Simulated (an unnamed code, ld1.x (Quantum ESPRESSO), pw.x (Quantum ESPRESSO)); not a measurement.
## From atom to crystal: TM potential for zirconium

Zr, norm-conserving Troullier–Martins (Kleinman–Bylander form), made with ld1.x (Quantum ESPRESSO) 7.5 (PBE, scalar-relativistic). Core [Kr], reference 4d2 5s2 5p0. Waves: 5s (bound): rc 2.65 bohr; 5p (bound, empty): rc 4.20 bohr; 4d (bound): rc 1.80 bohr. Local part: all-electron potential smoothed inside 3.85 bohr (lloc = -1). Core correction: Bessel-smoothed model core inside 1.45 bohr.

Atomic tests: cutoffs needed: 30 Ry and 40 Ry (the cutoffs (Ry, on a coarse ladder) from which the occupation-weighted sum of valence levels, in a spherical-Bessel basis at the reference potential, stays within 10 and 1 mRy of its value at 400 Ry); ghost test: no extra level below or beside the all-electron valence levels (s, p, d, f tested) (spherical-Bessel basis up to 400 Ry, 20 bohr box); configuration tests: 1 of 7 tests not solved or not reliable.

Crystal test: bcc Zr in pw.x 7.5, no spin, 13³ k-points, Fermi–Dirac smearing 0.01 Ry, cutoffs 50/200 Ry. The reference is all-electron LAPW (unnamed code) with the same functional, mesh and smearing; V0 and B0 come from Birch–Murnaghan fits to the pressures at five volumes. Errors are pseudo minus all-electron; Δ is the rms difference of the E(V) curves that follow from these fits, minima aligned, over ±6 % about the mean V0. Mesh and smearing are coarse, so the numbers serve the comparison and aren't converged zero-temperature values; the lattice is a test structure that the element need not adopt.

All-electron: a0 = 3.582 Å (V0 = 22.98 Å³/atom), B0 = 86.4 GPa.

How far does the potential miss the all-electron equation of state?

mean pressure error (GPa): +3.66; a0 (Å): 3.628; a0 error (%): +1.27; B0 error (%): +5.4; Δ (meV/atom): 17.4. The largest radius (4.20 bohr) exceeds half the bond length (2.93 bohr), so the spheres overlap, which is one possible source of error among others. This is a poor potential for the solid. Atomic configuration tests: 1 of 7 tests not solved or not reliable. The logarithmic derivative shows an extra or strongly shifted pseudo pole above the reference energy (s near 1.45 Ry).

```
V (Å³/atom)  P all-electron (GPa)  P pseudo (GPa)
     21.920                  4.41            8.96
     22.497                  1.91            5.96
     23.074                 -0.34            3.27
     23.651                 -2.37            0.85
     24.228                 -4.19           -1.32
```

At the middle volume, how do free energy and pressure move when the wave cutoff is lowered (ecutrho kept at four times it)?

| cutoff (Ry) | shift of F (meV/atom) | shift of P (GPa) |
| --- | --- | --- |
| 22 | +569.4 | -11.95 |
| 30 | +84.8 | -2.84 |
| 40 | +3.4 | -0.24 |

The run at the middle volume (84 k-points, 7 iterations) took about 8.8 s on one core of a shared host (Neoverse-V1, 32 threads, 247 GiB, load 41).
